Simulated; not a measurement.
Structure: Al3GaN4 as one 8-atom ordering (Amm2) on the zincblende lattice, at its r2SCAN minimum. Space group Amm2 (No. 38), orthorhombic; a = 3.114 Å, b = 6.227 Å, c = 8.798 Å in the conventional setting, 10.66 Å³ an atom. Around Al lie 4 N at 1.89–1.91 Å; around Al lie 4 N at 1.88–1.90 Å; around Ga lie 4 N at 1.93–1.95 Å; around N lie 4 Al at 1.90–1.91 Å; around N lie 3 Al at 1.89 Å and 1 Ga at 1.95 Å; around N lie 2 Al at 1.88 Å and 2 Ga at 1.93 Å.

```yaml
crystal:
  lattice:
    - [3.11363, 0.00000, 0.00000]
    - [0.00000, 3.11353, 4.39877]
    - [0.00000, -3.11353, 4.39877]
  atoms:
    - { symbol: Al, position: [0.00000, 0.00013, 0.00013] }
    - { symbol: Al, position: [0.50000, 0.00049, 0.49958] }
    - { symbol: Al, position: [0.50000, 0.49958, 0.00049] }
    - { symbol: Ga, position: [0.00000, 0.49984, 0.49984] }
    - { symbol: N, position: [0.50000, 0.12512, 0.12512] }
    - { symbol: N, position: [0.00000, 0.11691, 0.62751] }
    - { symbol: N, position: [0.00000, 0.62751, 0.11691] }
    - { symbol: N, position: [0.50000, 0.63041, 0.63041] }
```

4 runs of the program on this cell differ in the functional (and in the settings that go with it). Levels are in eV from each run's valence top; v1 is the last filled band, c1 the first empty one.

Run A, mean stress -0.5 GPa (compression positive):

| point | v2 | v1 | c1 | c2 |
| --- | --- | --- | --- | --- |
| Γ | -0.10 | 0.00 | 4.47 | 4.68 |
| Y | -0.97 | -0.63 | 6.83 | 6.95 |
| C₀ | -1.14 | -0.37 | 7.28 | 7.32 |

Run B, mean stress +5.0 GPa (compression positive):

| point | v2 | v1 | c1 | c2 |
| --- | --- | --- | --- | --- |
| Γ | -0.08 | 0.00 | 3.30 | 3.37 |
| Y | -0.85 | -0.61 | 5.48 | 5.55 |
| C₀ | -1.05 | -0.34 | 5.84 | 5.93 |

Run C, mean stress -0.6 GPa (compression positive):

| point | v2 | v1 | c1 | c2 |
| --- | --- | --- | --- | --- |
| Γ | -0.10 | 0.00 | 5.20 | 5.40 |
| Y | -0.98 | -0.64 | 7.57 | 7.70 |
| C₀ | -1.16 | -0.38 | 8.04 | 8.07 |

Run D, mean stress 0.0 GPa (compression positive):

| point | v2 | v1 | c1 | c2 |
| --- | --- | --- | --- | --- |
| Γ | -0.09 | 0.00 | 3.85 | 3.93 |
| Y | -0.90 | -0.61 | 6.09 | 6.18 |
| C₀ | -1.08 | -0.35 | 6.47 | 6.57 |

Task: Match the runs to PBE, r2SCAN, HSE06, PBE0.

Result: A is HSE06, B is PBE, C is PBE0, D is r2SCAN. In order of the gap: PBE 3.24, r2SCAN 3.79, HSE06 4.40, PBE0 5.13 eV. The stress vanishes for r2SCAN, which relaxed the cell.

The cell comes from a prototype generator: it can be a known phase or a hypothetical one. Spin polarisation is off.

The program warns that its thresholds are loose for a hybrid's stress.

The meshes of the hybrids are coarse, so their gaps aren't converged to the digits shown.

Wall-clock times with 8 atoms in the input: PBE band structure, 2.4 s; r2SCAN single point, 3.4 s; r2SCAN relaxation, 7.1 s; PBE relaxation, 11 s; HSE06 single point, 43 s; PBE0 single point, 43 s. They ran on 4 threads of AMD EPYC 9R45 (Zen 5). Launch command: `dft run input.yaml --threads 4 --pin off --max-ram 6451MiB --backend cpu --events-out ev --progress --plain --runs-dir out`. This isn't a like-for-like benchmark. The hosts were shared, and the program was a development build.
